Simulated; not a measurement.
Structure: BaFBr (Janus 2H monolayer), at its r2SCAN minimum. The sheet's in-plane cell has a = 4.224 Å, b = 4.224 Å (γ = 120.0°), and its outermost atoms lie 3.13 Å apart along the normal. Around Ba lie 3 F at 2.67 Å and 3 Br at 3.18 Å; around F lie 3 Ba at 2.67 Å and 1 Br at 3.13 Å; around Br lie 1 F at 3.13 Å and 3 Ba at 3.18 Å.

```yaml
crystal:
  lattice:
    - [4.22447, 0.00000, 0.00000]
    - [-2.11223, 3.65850, 0.00000]
    - [0.00000, 0.00000, 31.23751]
  atoms:
    - { symbol: Ba, position: [0.33333, 0.66667, 0.29842] }
    - { symbol: F, position: [0.66667, 0.33333, 0.33308] }
    - { symbol: Br, position: [0.66667, 0.33333, 0.23285] }
```
The sheet repeats along a and b alone.

4 runs of the program on this cell differ in the functional (and in the settings that go with it). Levels are in eV from each run's valence top; v1 is the last filled band, c1 the first empty one.

Run A, mean stress 0.0 N/m (compression positive):
```
point     v4     v3     v2     v1    c1    c2
    Γ  -3.20  -0.42   0.00   0.00  4.38  5.36
    M  -2.86  -1.03  -0.28  -0.19  4.63  6.03
    K  -2.93  -0.83  -0.54  -0.28  4.81  6.66
```

Run B, mean stress +2.0 N/m (compression positive):
```
point     v4     v3     v2     v1     c1     c2
    Γ  -6.66  -0.71   0.00   0.00   9.02   9.71
    M  -6.23  -1.40  -0.52  -0.29  11.70  11.77
    K  -6.30  -1.15  -0.77  -0.51  11.78  12.64
```

Run C, mean stress +0.3 N/m (compression positive):
```
point     v4     v3     v2     v1    c1    c2
    Γ  -3.02  -0.43   0.00   0.00  3.90  4.86
    M  -2.66  -1.03  -0.27  -0.19  4.28  5.53
    K  -2.73  -0.82  -0.54  -0.27  4.48  6.09
```

Run D, mean stress 0.0 N/m (compression positive):
```
point     v4     v3     v2     v1    c1    c2
    Γ  -3.82  -0.49   0.00   0.00  4.93  5.88
    M  -3.45  -1.11  -0.34  -0.21  5.39  6.67
    K  -3.53  -0.90  -0.59  -0.33  5.59  7.28
```

Q: Match the runs to PBE, r2SCAN, HSE06, Hartree-Fock.

A: A is r2SCAN, B is Hartree-Fock, C is PBE, D is HSE06. In order of the gap: PBE 3.90, r2SCAN 4.38, HSE06 4.93, Hartree-Fock 9.02 eV.

Spin-unpolarised throughout. Whether this structure exists isn't addressed.

The runs are scalar-relativistic, without spin-orbit coupling.

The stress of a hybrid is loosely converged in these runs.

The meshes of the hybrids are coarse, so their gaps aren't converged to the digits shown.

Time and hardware: 6 timed runs behind this (inputs of 3 atoms) needed 7.4 s to 3.6 min of wall time each (median 34 s), on 4 threads of Arm Neoverse V2. Of these: PBE band structure, 7.4 s; r2SCAN single point, 13 s; r2SCAN relaxation, 30 s; PBE relaxation, 37 s; HSE06 single point, 2.4 min. Launch command: `dft run input.yaml --threads 4 --pin off --max-ram 5529MiB --backend cpu --events-out ev --progress --plain --runs-dir out`. The times give a sense of scale, and aren't a controlled comparison. The hosts were shared, and the program was a development build.
